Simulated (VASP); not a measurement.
# BH3 (P1) in VASP: single point with PBE

Aim: the single point of BH3 with PBE.

All numbers are computed with VASP 6.6.1; they aren't measurements. Logs are shortened: lines on timing, memory, paths and dates and some standing lists are left out, and cuts for length are marked.

### Step 1. The structure

The typed cell holds 16 atoms: a = 4.537 Å, b = 6.716 Å, c = 5.525 Å, α = 92.05°, β = 105.02°, γ = 90.06°.

The cell was built by a generator and needn't be a form met in nature.

### Step 2. Single point, PBE, collinear spin, zero start

Input file INCAR:

```
SYSTEM = BH3
ALGO = Normal ; EDIFF = 1E-6
ENCUT = 520 ; GGA = PE
ISIF = 2 ; ISMEAR = -1
ISPIN = 2 ; LASPH = .TRUE.
LCHARG = .FALSE. ; LORBIT = 11
LREAL = Auto ; LWAVE = .FALSE.
MAGMOM = 0 0 0 0 0 0 0 0 0 0 0 0 0 0 0 0 ; NBANDS = 30
NELM = 150 ; PREC = Accurate
SIGMA = 0.1
```

Input file KPOINTS:

```
Automatic mesh
0
Gamma
  4 3 4
  0 0 0.5
```

Input file POSCAR:

```
BH3
1.0
    4.5362480000     -0.0016840000      0.0595950000
   -0.0024860000      6.7146460000     -0.1206210000
   -1.5019310000     -0.1022870000      5.3155660000
H B
12 4
Direct
    0.2086710000      0.5078220000      0.7956500000
    0.3070250000      0.9973810000      0.6864300000
    0.8038960000      0.5091020000      0.1882880000
    0.7022140000      0.9913700000      0.3082710000
    0.1156800000      0.3794910000      0.4704260000
    0.3866300000      0.8747440000      0.0245760000
    0.8704340000      0.6229610000      0.5264310000
    0.6203980000      0.1298310000      0.9872700000
    0.7941200000      0.3392560000      0.6607360000
    0.6985960000      0.8629510000      0.8232790000
    0.2109450000      0.6436100000      0.3276050000
    0.3104770000      0.1410700000      0.1735220000
    0.0046030000      0.4678030000      0.6322840000
    0.4769690000      0.9549240000      0.8442770000
    0.9988420000      0.5394650000      0.3705980000
    0.5090210000      0.0439170000      0.1470660000
```

Potentials or basis: VASP PAW PBE potentials, release 64 (H, B).

Run with:

```bash
> cat potpaw_PBE.64/H/POTCAR potpaw_PBE.64/B/POTCAR > POTCAR
> mpirun -np 1 vasp_std > vasp.out
```

OUTCAR:

```text
SYSTEM = BH3
   EDIFF = 1E-6
   ENCUT = 520
   GGA = PE
   ISIF = 2
   ISMEAR = -1
   ISPIN = 2
   LASPH = .TRUE.
   LORBIT = 11
   LREAL = Auto
   NELM = 150
   PREC = Accurate

 ion  position               nearest neighbor table
   1  0.209  0.508  0.796-  13 1.14
   2  0.307  0.997  0.686-  14 1.05
   3  0.804  0.509  0.188-  15 1.17
   4  0.702  0.991  0.308-  16 1.14
   5  0.116  0.379  0.470-  13 1.27  15 1.28
   6  0.387  0.875  0.025-  14 1.30  16 1.34
   7  0.870  0.623  0.526-  15 1.27  13 1.29
   8  0.620  0.130  0.987-  16 1.28  14 1.45
   9  0.794  0.339  0.661-  13 1.33
  10  0.699  0.863  0.823-  14 1.21
  11  0.211  0.644  0.328-  15 1.27
  12  0.310  0.141  0.174-  16 1.15
  13  0.005  0.468  0.632-   1 1.14   5 1.27   7 1.29   9 1.33  15 1.53
  14  0.477  0.955  0.844-   2 1.05  10 1.21   6 1.30   8 1.45  16 1.73
  15  0.999  0.539  0.371-   3 1.17  11 1.27   7 1.27   5 1.28  13 1.53
  16  0.509  0.044  0.147-   4 1.14  12 1.15   8 1.28   6 1.34  14 1.73

  LATTYP: Found a triclinic cell.
 ALAT       =     6.1733496095
 B/A-ratio  =     0.7348749135
 C/A-ratio  =     1.0878583277
 COS(alpha) =     0.0009772257
 COS(beta)  =     0.0326598286
 COS(gamma) =     0.5029204390

  Lattice vectors:

 A1 = (  -3.0343170000,   0.1039710000,  -5.3751610000)
 A2 = (  -4.5362480000,   0.0016840000,  -0.0595950000)
 A3 = (  -0.0024860000,   6.7146460000,  -0.1206210000)

Analysis of symmetry for initial positions (statically):
=====================================================================
 Subroutine PRICEL returns:
 Original cell was already a primitive cell.

 Routine SETGRP: Setting up the symmetry group for a
 triclinic supercell.

 Subroutine GETGRP returns: Found  1 space group operations
 (whereof  1 operations were pure point group operations)
 out of a pool of  2 trial point group operations.

The static configuration has the point symmetry C_1 .

Analysis of symmetry for dynamics (positions and initial velocities):
=====================================================================
 Subroutine PRICEL returns:
 Original cell was already a primitive cell.

 Routine SETGRP: Setting up the symmetry group for a
 triclinic supercell.

 Subroutine GETGRP returns: Found  1 space group operations
 (whereof  1 operations were pure point group operations)
 out of a pool of  2 trial point group operations.

The dynamic configuration has the point symmetry C_1 .

Analysis of structural, dynamic, and magnetic symmetry:
=====================================================================
 Subroutine PRICEL returns:
 Original cell was already a primitive cell.

 Routine SETGRP: Setting up the symmetry group for a
 triclinic supercell.

 Subroutine GETGRP returns: Found  1 space group operations
 (whereof  1 operations were pure point group operations)
 out of a pool of  2 trial point group operations.

The overall configuration has the point symmetry C_1 .

 Subroutine INISYM returns: Found  1 space group operations
 (whereof  1 operations are pure point group operations),
 and found     1 'primitive' translations

----------------------------------------------------------------------------------------

                                     Primitive cell

  volume of cell :     162.4531

  direct lattice vectors                    reciprocal lattice vectors
     4.536248000 -0.001684000  0.059595000     0.219631361  0.001196523  0.062080602
    -0.002486000  6.714646000 -0.120621000     0.000017578  0.148979773  0.002871772
    -1.501931000 -0.102287000  5.315566000    -0.002461979  0.003367239  0.187495876
[... 70 lines left out ...]
  0.250000  0.000000  0.125000      2.000000
  0.500000  0.000000  0.125000      2.000000
 -0.250000  0.000000  0.125000      2.000000
  0.000000  0.333333  0.125000      2.000000
  0.250000  0.333333  0.125000      2.000000
[... 16 lines left out ...]
  0.500000 -0.333333  0.375000      2.000000
 -0.250000 -0.333333  0.375000      2.000000
   k-points           NKPTS =     24   k-points in BZ     NKDIM =     24   number of bands    NBANDS=     30
   number of dos      NEDOS =    301   number of ions     NIONS =     16
   total plane-waves  NPLWV =  75600
   dimension x,y,z NGX =    36 NGY =   50 NGZ =   42
   dimension x,y,z NGXF=    72 NGYF=  100 NGZF=   84
   ions per type =              12   4
   NGX,Y,Z   is equivalent  to a cutoff of  13.19, 12.38, 12.64 a.u.
   NGXF,Y,Z  is equivalent  to a cutoff of  26.38, 24.75, 25.28 a.u.
 SYSTEM =  BH3
   PREC   = accura    normal or accurate (medium, high low for compatibility)
   ISTART =      0    job   : 0-new  1-cont  2-samecut
   ICHARG =      2    charge: 1-file 2-atom 10-const
   ISPIN  =      2    spin polarized calculation?
   LNONCOLLINEAR =      F non collinear calculations
   LSORBIT =      F    spin-orbit coupling
   LASPH  =      T    aspherical Exc in radial PAW
   ENCUT  =  520.0 eV  38.22 Ry    6.18 a.u.   8.44 12.49 10.27*2*pi/ulx,y,z
   NELM   =    150;   NELMIN=  2; NELMDL= -5     # of ELM steps
   EDIFF  = 0.1E-05   stopping-criterion for ELM
   LREAL  =      T    real-space projection
   EDIFFG = 0.1E-04   stopping-criterion for IOM
   NSW    =      0    number of steps for IOM
   IBRION =     -1    ionic relax: 0-MD 1-quasi-New 2-CG
   NFREE  =      0    steps in history (QN), initial steepest desc. (CG)
   ISIF   =      2    stress and relaxation
   ISYM   =      2    0-nonsym 1-usesym 2-fastsym
   POTIM  = 0.5000    time-step for ionic-motion
   TEBEG  =    0.0;   TEEND  =   0.0 temperature during run
   PSTRESS=    0.0 pullay stress
   NELECT =      24.0000    total number of electrons
   NUPDOWN=      -1.0000    fix difference up-down
   EMIN   =  10.00;   EMAX   =-10.00  energy-range for DOS
   EFERMI =   0.00;   METHOD = LEGACY
   ISMEAR =    -1;   SIGMA  =   0.10  broadening in eV -4-tet -1-fermi 0-gaus
   EFERMI_NEDOS =   21; number of points for ismear=-14 and -15
   IALGO  =     38    algorithm
   IMIX   =      4    mixing-type and parameters
     AMIX     =   0.40;   BMIX     =  1.00
     AMIX_MAG =   1.60;   BMIX_MAG =  1.00
  volume/ion in A,a.u.               =      10.15        68.52
  Fermi-wavevector in a.u.,A,eV,Ry     =   0.865438  1.635440 10.190527  0.748983
  Thomas-Fermi vector in A             =   1.983681
   LORBIT       =     11    0 simple, 1 ext, 2 COOP (PROOUT), +10 PAW based schemes
   GGA     = PE    functional components
   LHFCALC =     F    Hartree Fock is set to
   AEXX    =    0.0000 exact exchange contribution
   IVDW    =     0    specifies the selected vdW correction
   LEPSILON=     F    determine dielectric tensor
   LRPA    =     F    only Hartree local field effects (RPA)
 spin polarized calculation
  energy-cutoff  :      520.00
  volume of cell :      162.45
 maximum number of plane-waves:      4389
 NGX is ok and might be reduce to    36
   NGX = 17   NGY = 25   NGZ = 21

 number of electron      23.9999998 magnetization      -0.0000000

 number of electron      23.9999998 magnetization       0.0000000

 Free energy of the ion-electron system (eV)
  ---------------------------------------------------
  ext. energy  EPLUGINS =         0.00000000
  ---------------------------------------------------
  free energy    TOTEN  =       -66.75971786 eV

  energy without entropy =      -66.75971786  energy(sigma->0) =      -66.75971786

 E-fermi :  -1.6835     XC(G=0):  -6.6088

 val. band max:       -3.9918485672   @ k =   0.0000   0.0000   0.1250
 cond. band min:       0.9142417181   @ k =   0.5000   0.0000   0.3750
 fundamental gap:      4.9060902853
 Fermi energy:        -1.6835174703

 spin component 1

 k-point     1 :       0.0000    0.0000    0.1250
  band No.  band energies     occupation
      1     -14.2348      1.00000
      2     -13.3448      1.00000
      3      -8.6674      1.00000
      4      -8.3153      1.00000
      5      -7.7756      1.00000
      6      -7.5367      1.00000
[... 637 lines left out ...]
     23       6.8143      0.00000
     24       6.9050      0.00000
 Fermi energy:        -1.6835174703

 spin component 2

 k-point     1 :       0.0000    0.0000    0.1250
  band No.  band energies     occupation
      1     -14.2348      1.00000
      2     -13.3448      1.00000
      3      -8.6674      1.00000
      4      -8.3154      1.00000
      5      -7.7756      1.00000
      6      -7.5367      1.00000
[... 637 lines left out ...]
     23       6.8144      0.00000
     24       6.9050      0.00000
 [bands above 24 left out]

------------------------ aborting loop because EDIFF is reached ----------------------------------------

  FORCE on cell =-STRESS in cart. coord.  units (eV):
  Direction    XX          YY          ZZ          XY          YZ          ZX
  --------------------------------------------------------------------------------------
  -------------------------------------------------------------------------------------
  Total        1.5927525     -0.9401070     13.1992853     -3.3283716     -2.4564787      1.4176728
  in kB       15.7083562     -9.2717081    130.1765825    -32.8257193    -24.2267668     13.9816511
  external PRESSURE =      45.5377435 kB  Pullay stress =       0.0000000 kB

 VOLUME and BASIS-vectors are now :
 -----------------------------------------------------------------------------
  energy-cutoff  :      520.00
  volume of cell :      162.45
      direct lattice vectors                 reciprocal lattice vectors
     4.536248000 -0.001684000  0.059595000     0.219631361  0.001196523  0.062080602
    -0.002486000  6.714646000 -0.120621000     0.000017578  0.148979773  0.002871772
    -1.501931000 -0.102287000  5.315566000    -0.002461979  0.003367239  0.187495876

 POSITION                                       TOTAL-FORCE (eV/Angst)
 -----------------------------------------------------------------------------------
     -0.24969      3.32811      4.18051         0.682637      0.335102      1.443514
      0.35929      6.62633      3.54676        -2.604277      1.329466     -3.709922
      3.36261      3.39783      0.98736        -0.476969     -0.368815     -0.595103
      2.71995      6.62398      1.56090         0.755908     -0.327307      1.146364
     -0.18274      2.49983      2.46170         0.052472     -0.052741     -0.340396
      1.71476      5.87043      0.04816         0.000165      0.364367      0.104966
[... 8 lines left out ...]
      3.97304      3.58273      1.96439         2.496737      2.302563     -4.179005
      2.08805      0.27899      0.80678        -0.473717     -0.394139     -0.784246
 -----------------------------------------------------------------------------------
    total drift:                                0.002795     -0.001669      0.001237

  FREE ENERGIE OF THE ION-ELECTRON SYSTEM (eV)
  ---------------------------------------------------
  free  energy   TOTEN  =       -66.7597178602 eV

  energy  without entropy=      -66.7597178600  energy(sigma->0) =      -66.75971786

 total charge

# of ion       s       p       d       tot
------------------------------------------
    1        0.653   0.026   0.000   0.679
    2        0.713   0.036   0.000   0.750
    3        0.635   0.023   0.000   0.658
    4        0.649   0.025   0.000   0.674
    5        0.608   0.035   0.000   0.643
    6        0.595   0.026   0.000   0.621
[... 8 lines left out ...]
   15        0.741   1.449   0.000   2.190
   16        0.743   1.410   0.000   2.153
--------------------------------------------------
tot         10.409   5.972   0.000  16.381

 magnetization (x)

# of ion       s       p       d       tot
------------------------------------------
    1        0.000   0.000   0.000   0.000
    2       -0.000   0.000   0.000  -0.000
    3        0.000  -0.000   0.000   0.000
    4       -0.000   0.000   0.000  -0.000
    5        0.000  -0.000   0.000   0.000
    6        0.000  -0.000   0.000   0.000
[... 8 lines left out ...]
   15       -0.000   0.000   0.000   0.000
   16        0.000  -0.000   0.000  -0.000
--------------------------------------------------
tot          0.000   0.000   0.000   0.000
```

Wall time 2.2 min (1 thread of Intel Xeon 6975P-C (Granite Rapids), shared host); peak memory 0.38 GiB.

What came out:

| Property | Result |
| --- | --- |
| Free energy | -66.7597 eV |
| Pressure | 4.6 GPa |
| Largest force | 5.447 eV/Å |
| Band gap on the k mesh | 4.91 eV, indirect (least direct gap 5.07 eV) |
| Net moment | 0.00 μB per cell |
| Valence electrons inside the program's atomic spheres | H 0.68, 0.75, 0.66, 0.67, 0.64, 0.62, 0.60, 0.56; B 2.17, 2.13, 2.19, 2.15 |

Forces in eV/Å, atoms in the order of the input:
```
H    0.683  0.335  1.444
H   -2.604  1.329 -3.710
H   -0.477 -0.369 -0.595
H    0.756 -0.327  1.146
H    0.052 -0.053 -0.340
H    0.000  0.364  0.105
H   -0.027 -0.052  0.242
H   -0.169 -0.788 -0.796
H    1.442  1.531 -0.065
H   -0.266 -0.088 -0.206
H   -0.969 -0.564  0.493
H   -1.049  0.675  0.431
B   -3.205 -3.137  2.998
B    3.810 -0.766  3.817
B    2.497  2.303 -4.179
B   -0.474 -0.394 -0.784
```

Caveat: forces of over 1 eV/Å show positions far from the minimum, so gaps and moduli don't describe the material at rest.
